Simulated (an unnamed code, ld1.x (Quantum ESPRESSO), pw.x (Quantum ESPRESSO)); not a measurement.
## From atom to crystal: TM potential for Au (Z = 79)

gold (Au), norm-conserving Troullier–Martins (Kleinman–Bylander form), made with ld1.x (Quantum ESPRESSO) 7.5 (LDA (PW92), scalar-relativistic). Core [Xe] 4f14, reference 5d9 6s2 6p0. Waves: 6p (bound, empty): rc 3.55 bohr; 5d (bound): rc 1.85 bohr; 6s (bound): rc 1.80 bohr. Local part: the s channel. Core correction: Bessel-smoothed model core, default radius (core density twice the valence density).

Crystal test: fcc Au in pw.x 7.5, no spin, 14³ k-points, Fermi–Dirac smearing 0.01 Ry, cutoffs 100/400 Ry. The reference is all-electron LAPW (unnamed code) with the same functional, mesh and smearing; V0 and B0 come from Birch–Murnaghan fits to the pressures at five volumes. Errors are pseudo minus all-electron; Δ is the rms difference of the E(V) curves that follow from these fits, minima aligned, over ±6 % about the mean V0. Mesh and smearing are coarse, so the numbers serve the comparison and aren't converged zero-temperature values; the lattice is a test structure that the element need not adopt.

```tsv
V (Å³/atom)	P all-electron (GPa)	P pseudo (GPa)
15.811	10.62	15.70
16.227	4.48	8.87
16.643	-0.71	3.08
17.059	-5.10	-1.81
17.475	-8.78	-5.94
```

All-electron: a0 = 4.048 Å (V0 = 16.58 Å³/atom), B0 = 194.7 GPa.

Pseudopotential: mean pressure error (GPa): +3.88; a0 (Å): 4.073; a0 error (%): +0.63; B0 error (%): +0.1; Δ (meV/atom): 13.6. The largest radius (3.55 bohr) exceeds half the bond length (2.71 bohr), so the spheres overlap, which is one possible source of error among others. This is a poor potential for the solid.

Task: At the middle volume, how do free energy and pressure move when the wave cutoff is lowered (ecutrho kept at four times it)?

Result:

| cutoff (Ry) | shift of F (meV/atom) | shift of P (GPa) |
| --- | --- | --- |
| 45 | +86.5 | -6.96 |
| 60 | +20.4 | -0.09 |
| 80 | +3.6 | -0.16 |

Input at the middle volume:

```
&control
  calculation='scf', prefix='x', pseudo_dir='./', outdir='./tmp', tstress=.true., disk_io='none'
/
&system
  ibrav=0, nat=1, ntyp=1, ecutwfc=100, ecutrho=400, nbnd=13,
  occupations='smearing', smearing='fd', degauss=0.01
/
&electrons
  conv_thr=1e-09, mixing_beta=0.4, electron_maxstep=70
/
ATOMIC_SPECIES
Au 1.0 Au.UPF
CELL_PARAMETERS angstrom
  0.00000000 2.02644057 2.02644057
  2.02644057 0.00000000 2.02644057
  2.02644057 2.02644057 0.00000000
ATOMIC_POSITIONS crystal
Au 0.0000 0.0000 0.0000
K_POINTS automatic
14 14 14 0 0 0
```

```bash
pw.x < Au.scf.in > Au.scf.out
```

Lines of the output:

```
Message from routine setup:
     using ibrav=0 with symmetry is DISCOURAGED, use correct ibrav instead
     lattice parameter (alat)  =       5.4156  a.u.
     unit-cell volume          =     112.3125 (a.u.)^3
     number of electrons       =        11.00
     number of Kohn-Sham states=           13
     kinetic-energy cutoff     =     100.0000  Ry
     charge density cutoff     =     400.0000  Ry
     scf convergence threshold =      1.0E-09
     Exchange-correlation= PW
     number of k points=   104  Fermi-Dirac smearing, width (Ry)=  0.0100
     iteration #  1     ecut=   100.00 Ry     beta= 0.40
     total energy              =    -111.71132456 Ry
     estimated scf accuracy    <       0.00164482 Ry
     iteration #  2     ecut=   100.00 Ry     beta= 0.40
     total energy              =    -111.71154684 Ry
     estimated scf accuracy    <       0.00017331 Ry
     iteration #  3     ecut=   100.00 Ry     beta= 0.40
     total energy              =    -111.71155430 Ry
     estimated scf accuracy    <       0.00004674 Ry
     iteration #  4     ecut=   100.00 Ry     beta= 0.40
     total energy              =    -111.71155468 Ry
     estimated scf accuracy    <       0.00000003 Ry
     iteration #  5     ecut=   100.00 Ry     beta= 0.40
     total energy              =    -111.71155469 Ry
     estimated scf accuracy    <          4.0E-09 Ry
     iteration #  6     ecut=   100.00 Ry     beta= 0.40
     the Fermi energy is    16.1828 ev
!    total energy              =    -111.71155469 Ry
     estimated scf accuracy    <          3.6E-11 Ry
     smearing contrib. (-TS)   =      -0.00138720 Ry
     The total energy is F=E-TS. E is the sum of the following terms:
     one-electron contribution =      12.66852352 Ry
     hartree contribution      =       7.21947916 Ry
     xc contribution           =     -59.16309564 Ry
     ewald contribution        =     -72.43507454 Ry
     convergence has been achieved in   6 iterations
          total   stress  (Ry/bohr**3)                   (kbar)     P=       30.80
     Message from routine punch:
     Nothing written, as per user request (disk_io='none')
```

The run at the middle volume (104 k-points, 6 iterations) took about 28 s on one core of a shared host (Neoverse-V1, 32 threads, 247 GiB, load 15).
